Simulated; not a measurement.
Structure: PSb (puckered monolayer), at its r2SCAN minimum. In-plane lattice: a = 4.733 Å, b = 3.802 Å, γ = 90.0°; thickness between the outer nuclei 2.75 Å. Around P lie 1 P at 2.19 Å and 2 Sb at 2.57 Å; around Sb lie 2 P at 2.57 Å and 1 Sb at 2.90 Å.

```yaml
crystal:
  lattice:
    - [4.73298, 0.00000, 0.00000]
    - [0.00000, 3.80161, 0.00000]
    - [0.00000, 0.00000, 29.43622]
  atoms:
    - { symbol: P, position: [0.04177, 0.00000, 0.35938] }
    - { symbol: Sb, position: [0.40273, 0.50000, 0.36950] }
    - { symbol: Sb, position: [0.59727, 0.50000, 0.27596] }
    - { symbol: P, position: [0.95823, 0.00000, 0.28608] }
```
The sheet repeats along a and b alone.

The questions ask for values computed with an electronic-structure code on this geometry. Simulation only: non-magnetic, and no claim that this is the phase found in nature.

(1) What gap does PBE give, and where are the band edges?

(2) How does the gap change from PBE to r2SCAN (6×6×1)?

(3) What does HSE06+SOC give for the gap (4×4×1 mesh)?

(4) How does the gap change from PBE to PBE0 (4×4×1)?

## Answers

(1) The PBE gap is indirect, 0.58 eV (Γ–X (0.80 of the way from Γ) to Γ), below the direct gap of 0.83 eV at Γ–X (0.80 of the way from Γ).

(2) With r2SCAN the valence top lies at Γ–X (0.77 of the way from Γ) and the conduction bottom at Γ, 0.72 eV higher; the smallest vertical gap, at Γ–X (0.80 of the way from Γ), is 1.08 eV. The gap differs by +0.14 eV from PBE's.

(3) With HSE06+SOC the valence top lies at Γ–X (0.77 of the way from Γ) and the conduction bottom at Γ, 1.03 eV higher; the smallest vertical gap, at Γ–X (0.80 of the way from Γ), is 1.35 eV. Spin-orbit coupling itself accounts for -0.02 eV. The gap differs by +0.45 eV from PBE's.

(4) PBE0 gives an indirect gap of 1.63 eV, from Γ–X (0.77 of the way from Γ) to Γ; the least direct gap is 1.88 eV at Γ–X (0.80 of the way from Γ). The gap differs by +1.05 eV from PBE's.

Only the levels marked +SOC include spin-orbit coupling.

Where an edge lies off the special points, it is a point of the mesh or the k point where a search put PBE's edge or least direct gap, reused for the other functionals, whose own edges may lie a little apart; PBE's own value is read along its path and can be a few hundredths of an eV high.

The meshes of the hybrids are coarse, so their gaps aren't converged to the digits shown.

Cost: 6 timed runs behind this (inputs of 4 atoms) needed 9.6 to 57 s of wall time each (median 33 s), on 2 threads of AMD EPYC 7R13 (Zen 3), plus one NVIDIA H100 GPU for 4 of the runs. Among them: PBE band structure, 9.6 s on 2 threads; r2SCAN single point, 17 s on 2 threads; r2SCAN relaxation, 32 s on one NVIDIA H100 GPU, with 2 threads; PBE0 single point, 34 s on one NVIDIA H100 GPU, with 2 threads; PBE relaxation, 38 s on one NVIDIA H100 GPU, with 2 threads. This isn't a like-for-like benchmark. The hosts were shared, and the program was a development build.
